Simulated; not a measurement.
# Phonon-limited resistivity of ZnAg in the L11 ordering

Wanted: the electron–phonon coupling λ, α²F(ω) and the phonon-limited resistivity of ZnAg in the L11 ordering, on meshes from cheap to dear.

Method: DFT PBE, scalar-relativistic, plane waves, PAW, in the first sound run; inputs show where later runs differ.

Most raw output is cut from this account.

The structure was built from a prototype and need not be the compound's stable phase.

**1. The starting structure**

It takes space group R-3m (No. 166, trigonal). Conventional cell: a = 2.835 Å, b = 2.835 Å, c = 13.890 Å, α = 90.00°, β = 90.00°, γ = 120.00°. Ag has 6 Ag at 2.84 Å and 6 Zn at 2.84 Å nearest. Nearest to Zn lie 6 Ag at 2.84 Å and 6 Zn at 2.84 Å. Farther neighbours are not listed.

**2. Quick single point**

One cheap point first: pressure, gap and cost.

The input, input.yaml:

```yaml
crystal:
  lattice:
    - [4.00958, 2.00479, 2.00479]
    - [2.00479, 4.00958, 2.00479]
    - [2.00479, 2.00479, 4.00958]
  atoms:
    - { symbol: Ag, position: [0.0, 0.0, 0.0] }
    - { symbol: Zn, position: [0.5, 0.5, 0.5] }
kpoints:
  mp_grid: { grid: [9, 9, 9] }
hamiltonian:
  xc: pbe
scf:
  occupations: { method: gaussian, width: 0.1 }
output:
  forces: true
  stress: true
  eigenvalues: true
```

Launch:

```bash
$ dft run input.yaml --threads 4 --pin off --max-ram 8192MiB --backend cpu --events-out ev --progress --plain --runs-dir out
```

It took 0.7 s on 4 threads of Arm Neoverse V2, shared host; peak memory 0.34 GiB; 2.3 s of CPU time.

This step gave:

* pressure: 1.683 GPa
* volume per atom: 16.12 Å³
* metallic on mesh: yes
* gap on the k-mesh: 0 eV

The start is at 1.7 GPa on this mesh and has no gap.

**3. Relaxation**

Lattice constant and positions set the bands and the force constants, so the cell is relaxed first.

input.yaml, the sections that differ from step 2:

```yaml
kpoints:
  mp_grid: { grid: [12, 12, 12] }
output:
  forces: true
  stress: true
  eigenvalues: true
  write_density: true
  write_potential: true
  elf: true
  volumetric_format: npy
relax:
  adjacent_minimum: "off"
  f_tol: 0.005
  max_steps: 80
  cell: { stress_tol: 0.05 }
# crystal, hamiltonian, scf: as in step 2
```

Elapsed: 8.8 s, on 4 threads; peak memory 0.42 GiB.

Step by step:

| step | energy less that of the first step (eV) | largest force component (eV/Å) | pressure (GPa) | volume (Å³) |
| --- | --- | --- | --- | --- |
| 1 | 0.0000 | 0.0000 | 1.68 | 32.23 |
| 2 | -0.0185 | 0.0000 | -0.50 | 32.97 |
| 3 | -0.0191 | 0.0000 | 0.26 | 32.68 |
| 4 | -0.0191 | 0.0000 | 0.00 | 32.78 |
| 5* | -0.0194 | 0.0000 | 0.00 | 32.78 |

Relaxation steps marked * repeat the geometry before them on a plane-wave basis chosen anew for their cell, so energy and pressure can jump there.

Forces are held to the 12 operations that the run works with; a distortion that breaks them can't arise in this run.

| conventional cell, symmetrised | before | after | change |
| --- | --- | --- | --- |
| a (Å) | 2.835 | 2.895 | +2.1 % |
| b (Å) | 2.835 | 2.895 | +2.1 % |
| c (Å) | 13.890 | 13.547 | -2.5 % |
| volume (Å³/atom) | 16.12 | 16.39 | +1.7 % |

Final coordinates:

```xyz
2
Lattice="3.9719 1.9248 1.9248 1.9248 3.9719 1.9248 1.9248 1.9248 3.9719" Properties=species:S:1:pos:R:3 pbc="T T T"
Ag    0.0000    0.0000    0.0000
Zn    3.9108    3.9108    3.9108
```

This step gave:

```
pressure        : -0.004789 GPa
volume per atom : 16.39 Å³
```

ELF in the ac plane of the conventional cell at fractional y = 0.000, with atoms of Ag and Zn within 0.2 Å of it. It is the smooth field of the valence electrons, not physical close to the nuclei.

Values, 24 rows by 14 columns, each cell a mean:
```
0.67 0.63 0.55 0.43 0.30 0.22 0.18 0.18 0.18 0.22 0.33 0.46 0.57 0.65
0.33 0.32 0.28 0.24 0.21 0.21 0.22 0.22 0.22 0.21 0.21 0.25 0.29 0.32
0.24 0.24 0.24 0.23 0.22 0.21 0.21 0.21 0.21 0.21 0.22 0.24 0.24 0.24
0.29 0.28 0.26 0.22 0.20 0.19 0.19 0.19 0.19 0.19 0.20 0.23 0.26 0.28
0.26 0.26 0.24 0.22 0.20 0.20 0.19 0.19 0.19 0.20 0.20 0.22 0.25 0.26
0.21 0.22 0.22 0.23 0.22 0.22 0.21 0.21 0.21 0.22 0.22 0.23 0.22 0.22
0.18 0.18 0.18 0.19 0.20 0.21 0.22 0.23 0.22 0.20 0.19 0.19 0.18 0.18
0.19 0.18 0.18 0.19 0.23 0.29 0.33 0.34 0.32 0.27 0.21 0.18 0.18 0.19
0.22 0.21 0.20 0.19 0.22 0.26 0.30 0.31 0.29 0.25 0.21 0.19 0.20 0.22
0.26 0.25 0.24 0.22 0.21 0.20 0.20 0.20 0.20 0.20 0.21 0.23 0.24 0.25
0.14 0.15 0.18 0.20 0.21 0.22 0.24 0.24 0.24 0.22 0.21 0.19 0.17 0.15
0.01 0.02 0.05 0.13 0.19 0.20 0.24 0.26 0.23 0.20 0.18 0.11 0.04 0.01
0.03 0.04 0.08 0.15 0.19 0.21 0.24 0.26 0.24 0.20 0.19 0.13 0.07 0.04
0.19 0.19 0.20 0.21 0.22 0.22 0.23 0.23 0.23 0.22 0.22 0.21 0.20 0.19
0.26 0.25 0.23 0.21 0.20 0.20 0.21 0.22 0.21 0.20 0.21 0.22 0.24 0.25
0.21 0.20 0.19 0.19 0.23 0.28 0.33 0.35 0.32 0.28 0.22 0.19 0.19 0.20
0.18 0.18 0.18 0.18 0.21 0.26 0.29 0.31 0.29 0.26 0.21 0.18 0.18 0.18
0.19 0.19 0.19 0.20 0.20 0.21 0.21 0.21 0.21 0.21 0.20 0.20 0.19 0.19
0.23 0.23 0.23 0.23 0.22 0.21 0.21 0.21 0.21 0.21 0.22 0.23 0.23 0.23
0.27 0.26 0.24 0.21 0.20 0.19 0.19 0.19 0.19 0.19 0.20 0.22 0.25 0.27
0.28 0.28 0.26 0.23 0.20 0.19 0.19 0.19 0.19 0.19 0.21 0.23 0.27 0.28
0.23 0.23 0.23 0.23 0.22 0.22 0.22 0.22 0.22 0.22 0.22 0.23 0.23 0.23
0.43 0.40 0.35 0.28 0.22 0.20 0.21 0.21 0.20 0.20 0.24 0.30 0.37 0.41
0.76 0.71 0.61 0.48 0.33 0.22 0.18 0.18 0.19 0.24 0.37 0.52 0.63 0.72
```
Columns run along a (2.9 Å), rows up along c (13.5 Å), edges of the conventional cell, whose origin can differ from the input's. Atoms in or near the plane, at fractional coordinates: Ag at (0.00, 0.00), Zn at (0.00, 0.50).

Valence density in the ac plane of the conventional cell at fractional y = 0.000, with atoms of Ag and Zn within 0.2 Å of it. It is the smooth field of the valence electrons, not physical close to the nuclei.

Values in e/Å³, 24 rows by 14 columns, each cell a mean:
```
13 10  7  3  1  0  0  0  0  0  1  4  7 11
 1  1  1  0  0  0  0  0  0  0  0  1  1  1
 0  0  0  0  0  0  0  0  0  0  0  0  0  0
 0  0  0  0  0  0  0  1  0  0  0  0  0  0
 0  0  0  0  0  0  0  0  0  0  0  0  0  0
 0  0  0  0  0  0  0  0  0  0  0  0  0  0
 0  0  0  0  0  0  0  0  0  0  0  0  0  0
 0  0  0  0  1  1  1  1  1  1  0  0  0  0
 0  0  0  0  0  1  1  1  1  1  0  0  0  0
 0  0  0  0  0  0  0  0  0  0  0  0  0  0
 1  1  1  0  0  0  0  0  0  0  0  0  1  1
26 16  6  1  1  0  0  0  0  0  1  2  7 19
15  9  3  1  0  0  0  0  0  0  1  1  4 10
 1  0  0  0  0  0  0  0  0  0  0  0  0  1
 0  0  0  0  0  0  0  0  0  0  0  0  0  0
 0  0  0  0  1  1  1  1  1  1  0  0  0  0
 0  0  0  0  0  1  1  1  1  1  0  0  0  0
 0  0  0  0  0  0  0  0  0  0  0  0  0  0
 0  0  0  0  0  0  0  0  0  0  0  0  0  0
 0  0  0  0  0  0  0  1  0  0  0  0  0  0
 0  0  0  0  0  0  0  0  0  0  0  0  0  0
 0  0  0  0  0  0  0  0  0  0  0  0  0  0
 3  3  2  1  0  0  0  0  0  0  0  1  2  3
17 14  9  4  1  0  0  0  0  1  2  5 10 15
```
Columns run along a (2.9 Å), rows up along c (13.5 Å), edges of the conventional cell, whose origin can differ from the input's. Atoms in or near the plane, at fractional coordinates: Ag at (0.00, 0.00), Zn at (0.00, 0.50).

Electrostatic potential energy in the ac plane of the conventional cell at fractional y = 0.000, with atoms of Ag and Zn within 0.2 Å of it. With pseudopotentials it is smooth inside the atoms' cores, unlike the true potential.

Values in eV, 24 rows by 14 columns, each cell a mean:
```
-23 -22 -19 -10   1  10  14  15  13   8  -2 -13 -19 -22
  0   1   4   9  13  14  15  16  15  14  12   8   4   1
 15  15  15  14  14  13  12  12  13  13  14  15  15  15
 16  15  15  13  10   6   1   0   2   6  11  14  15  16
 16  16  15  14  11   8   4   3   5   9  12  14  15  16
 17  17  16  16  15  14  13  13  13  14  15  16  16  17
 17  17  16  15  13  12  10   9  10  12  14  15  16  17
 16  15  14  12   7   2  -2  -3  -1   3   9  13  15  16
 16  15  15  13   9   5   1   0   2   5  10  13  15  16
 14  14  14  14  14  14  13  13  13  14  14  14  14  14
 -7  -5  -1   6  12  14  15  16  15  14  11   4  -2  -6
-24 -24 -22 -13   1  11  14  15  13   9  -3 -16 -22 -24
-22 -22 -18  -9   4  12  14  15  14  11   1 -11 -19 -22
  2   3   7  11  13  15  15  15  15  14  13  10   6   3
 15  15  15  14  13  12  11  10  11  12  14  14  15  15
 16  15  14  12   7   2  -2  -3  -1   3   9  13  14  15
 16  16  15  13   9   5   1   0   2   5  10  13  15  16
 17  17  16  16  14  13  12  12  13  14  15  16  16  17
 17  17  16  15  14  13  12  11  12  13  14  15  16  17
 16  16  15  13  10   5   1   0   2   7  11  14  15  16
 16  16  15  13  11   8   4   3   5   9  12  14  15  16
 13  13  14  14  14  14  14  14  14  14  14  14  14  13
 -9  -7  -3   4  10  14  15  16  15  13   9   2  -4  -8
-24 -24 -22 -14  -2   8  13  14  13   7  -5 -16 -22 -24
```
Columns run along a (2.9 Å; values clipped at the 3rd and 97th percentile), rows up along c (13.5 Å), edges of the conventional cell, whose origin can differ from the input's. Atoms in or near the plane, at fractional coordinates: Ag at (0.00, 0.00), Zn at (0.00, 0.50).

The largest force is now zero by symmetry and the largest stress component 0.0048 GPa.

**4. Relaxing tightly for phonons**

No force is left; the cell is relaxed once more with another smearing and tight thresholds.

The input, input.yaml:

```yaml
crystal:
  lattice:
    - [3.9719214031, 1.9248357429, 1.9248357429]
    - [1.9248357429, 3.9719214031, 1.9248357429]
    - [1.9248357429, 1.9248357429, 3.9719214031]
  atoms:
    - { symbol: Ag, position: [0.0, 0.0, 0.0] }
    - { symbol: Zn, position: [0.5, 0.5, 0.5] }
kpoints:
  mp_grid: { grid: [12, 12, 12] }
hamiltonian:
  xc: pbe
scf:
  occupations: { method: methfessel_paxton, width: 0.2 }
output:
  forces: true
  stress: true
  eigenvalues: true
relax:
  adjacent_minimum: "off"
  f_tol: 0.001
  max_steps: 60
  cell: { stress_tol: 0.01 }
```

Run time: 6.3 s. Hardware: 4 threads; peak memory 0.42 GiB.

Little changed from the start: no atom moved by 0.005 Å and no cell edge by 0.1 %.

Numbers from this step:

```yaml
pressure: 0.001449 GPa
volume_per_atom: 16.38 Å³
```

The largest force is now zero by symmetry and the largest stress component 0.0014 GPa, small enough for phonons.

**5. Phonons: q 2×2×2, k 6×6×6**

Couplings are defined for a stable lattice alone, so phonons come first.

The input, input.yaml:

```yaml
crystal:
  lattice:
    - [3.9719562812, 1.925227311, 1.925227311]
    - [1.925227311, 3.9719562812, 1.925227311]
    - [1.925227311, 1.925227311, 3.9719562812]
  atoms:
    - { symbol: Ag, position: [0.0, 0.0, 0.0] }
    - { symbol: Zn, position: [0.5, 0.5, 0.5] }
kpoints:
  mp_grid: { grid: [6, 6, 6] }
hamiltonian:
  xc: pbe
scf:
  occupations: { method: methfessel_paxton, width: 0.2 }
output:
  eigenvalues: true
phonons:
  method: dfpt
  qmesh: [2, 2, 2]
  temperatures: { t_max: 1000, t_step: 50 }
  qpath:
    path:
      - [[0.0, 0.0, 0.0], [0.5, 0.5, 0.5], [0.8105132, 0.1894868, 0.5]]
      - [[0.5, -0.1894868, 0.1894868], [0.5, 0.0, 0.0], [0.0, 0.0, 0.0], [0.3447434, -0.3447434, 0.0]]
      - [[0.6552566, 0.0, 0.3447434], [0.5, 0.0, 0.5], [0.0, 0.0, 0.0]]
    npoints: 10
```

It took 27 s on 4 threads; peak memory 0.6 GiB; 1.7 min of CPU time.

Numbers from this step:

```yaml
zero_point_energy: 0.03962 eV/cell
share_of_imaginary_modes_in_the_plain_interpolation_between_solved_wavevectors: 0
highest_frequency_solved_or_plainly_interpolated: 181.4 cm⁻¹
debye_temperature_second_moment: 210 K
```

Solved on the 2×2×2 mesh alone; all other wavevectors are interpolated. Phonon branches along the path, in cm⁻¹:

| point | branch 1 | branch 2 | branch 3 | branch 4 | branch 5 | branch 6 |
| --- | --- | --- | --- | --- | --- | --- |
| Γ | 0 | 0 | 0 | 83 | 83 | 178 |
| halfway | 29 | 29 | 72 | 77 | 77 | 171 |
| T | 49 | 49 | 65 | 65 | 110 | 158 |
| halfway | 66 | 77 | 89 | 113 | 130 | 156 |
| H2 | 59 | 107 | 112 | 128 | 144 | 162 |
| jump to H0 | 59 | 107 | 112 | 128 | 144 | 162 |
| halfway | 64 | 104 | 110 | 124 | 139 | 159 |
| L | 82 | 82 | 95 | 126 | 134 | 166 |
| halfway | 48 | 61 | 87 | 101 | 126 | 158 |
| Γ | 0 | 0 | 0 | 83 | 83 | 178 |
| halfway | 39 | 77 | 98 | 111 | 134 | 153 |
| S0 | 59 | 109 | 110 | 132 | 143 | 161 |
| jump to S2 | 59 | 109 | 110 | 132 | 143 | 161 |
| halfway | 55 | 87 | 113 | 120 | 146 | 176 |
| F | 53 | 72 | 108 | 116 | 151 | 181 |
| halfway | 42 | 51 | 94 | 110 | 122 | 161 |
| Γ | 0 | 0 | 0 | 83 | 83 | 178 |

Lowest modes at the softest wavevector of the mesh. The modes at q = (0.500, 0.500, 0.500) (shares of kinetic energy by element, %):

| mode | frequency (cm⁻¹) | Ag % | Zn % |
| --- | --- | --- | --- |
| 1 | 48.6 | 100 | 0 |
| 2 | 48.6 | 100 | 0 |
| 3 | 65.0 | 0 | 100 |
| 4 | 65.0 | 0 | 100 |
| 5 | 110.3 | 100 | 0 |
| 6 | 158.1 | 0 | 100 |

Displacements in mode 1 (48.6 cm⁻¹), the largest set to 1, in the home cell:
```
Ag1  1.00 -0.50 -0.50
Zn2  0.00  0.00  0.00
```

Displacements in mode 3 (65.0 cm⁻¹), the largest set to 1, in the home cell (x, y, z of the real part, then of the imaginary part):
```
Ag1  0.00  0.00  0.00  0.00  0.00  0.00
Zn2 -0.74 -0.26  1.00 -0.06  0.08 -0.02
```

Among the solved wavevectors the lowest mode, translations apart, is 48.6 cm⁻¹, so these are real on this k mesh.

[end of part 1 of 3]

[Logs are printed without paths, hosts, clocks, repeated set-up lines and the standing remarks that a program may print on its own settings, such as how far it seeks lower states.]

[Hosts, paths, dates, database ids (printed as entryN), source tags and the programs' standing remarks are cut or masked in the printed files.]
